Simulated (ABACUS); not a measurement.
## TmGa3Hg3As2N4: single point with revPBE

Crystal: TmGa3Hg3As2N4.

```
Tm Ga Hg As N
1.0
     3.36294    0.00346    0.02977
    -0.03551    8.24073    0.05764
    -0.39593   -2.75500    9.58632
Tm Ga Hg As N
1 3 3 2 4
Direct
  0.29569 0.82459 0.68871
  0.28265 0.21088 0.55780
  0.77338 0.85541 0.45033
  0.77789 0.45782 0.49454
  0.61098 0.75306 0.19135
  0.27787 0.25455 0.19021
  0.80920 0.40538 0.86598
  0.29669 0.15454 0.92940
  0.32387 0.68842 0.93740
  0.79019 0.31802 0.62838
  0.78462 0.69664 0.57457
  0.27821 0.97297 0.52953
  0.26913 0.35128 0.40607
```

The cell was built by a generator and needn't be a form met in nature.

| Item | Value |
| --- | --- |
| Program | ABACUS 3.10.1 |
| Task | single point |
| Functional | revPBE |
| Potentials or basis | PseudoDojo NC SR 0.4.1 PBE standard, lanthanides 3+ (f in core) |
| Cutoff | 1361 eV |
| Density cutoff | 5442 eV |
| Basis | DZP LCAO (the cutoffs set its grid) |
| k mesh | 6 × 3 × 2 |
| Occupations | fermi-dirac, width 0.05 eV |
| Spin | no spin polarisation |
| Radial cutoff of the potentials (pseudo_rcut) | 10 bohr |
| SCF threshold on the density | 1e-07 |
| Max SCF steps | 100 |
| Eigensolver | genelpa |
| Mixing | broyden |
| Mixing share | 0.7 |
| Symmetry key | 1 |

```
Largest force          : 0.257 eV/Å
Band gap on the k mesh : none (metal or under the smearing width)
Mulliken charges       : Tm +1.16; Ga +0.69, +0.15, +0.57; Hg +0.21, +0.30, +0.34; As -0.29, -0.35; N -0.69, -0.76, -0.64 e
```

Forces in eV/Å, atoms in the order of the input:
```
Tm   0.007 -0.030  0.131
Ga   0.000  0.034 -0.068
Ga   0.024  0.019 -0.256
Ga   0.005  0.059 -0.061
Hg   0.011 -0.005  0.036
Hg  -0.005 -0.030  0.017
Hg  -0.005 -0.009  0.105
As   0.017 -0.064 -0.237
As  -0.041  0.088 -0.129
N   -0.001  0.020  0.247
N   -0.006  0.093  0.235
N    0.009 -0.125  0.120
N   -0.015 -0.051 -0.141
```

Levels at points of the mesh, in eV from the Fermi level:
```tsv
k point	band 76	band 77	band 78	band 79	band 80	band 81	band 82	band 83	band 84	band 85
(0.00, 0.00, 0.00)	-1.39	-1.26	-1.22	-0.75	0.97	1.49	1.64	1.78	2.28	2.80
(0.50, 0.00, 0.00)	-2.26	-2.02	-1.54	-1.34	-1.16	0.48	1.08	1.37	1.68	2.15
(0.00, 0.00, 0.50)	-1.40	-1.27	-0.86	-0.71	1.23	1.28	1.62	1.84	1.96	2.35
(0.50, 0.00, 0.50)	-2.16	-1.82	-1.72	-1.60	-1.27	0.44	1.10	1.60	1.97	2.51
```

Run time: 31 s on 8 MPI ranks on Intel(R) Xeon(R) 6975P-C (Granite Rapids), on a shared host, peak memory 2.4 GiB a rank.

Caveat: the atomic orbitals were generated for these runs and aren't a published set; Mulliken charges move with the basis; the potentials were made for another functional, which shifts forces and pressure; the 4f electrons are frozen in the core as for a trivalent ion, so they carry no moment and show no levels; the basis of atomic orbitals isn't converged, which shifts pressures, moduli and gaps; the run has no spin polarisation. With open d or f shells a metallic result of revPBE can be an artefact of self-interaction; +U or a hybrid may open a gap.
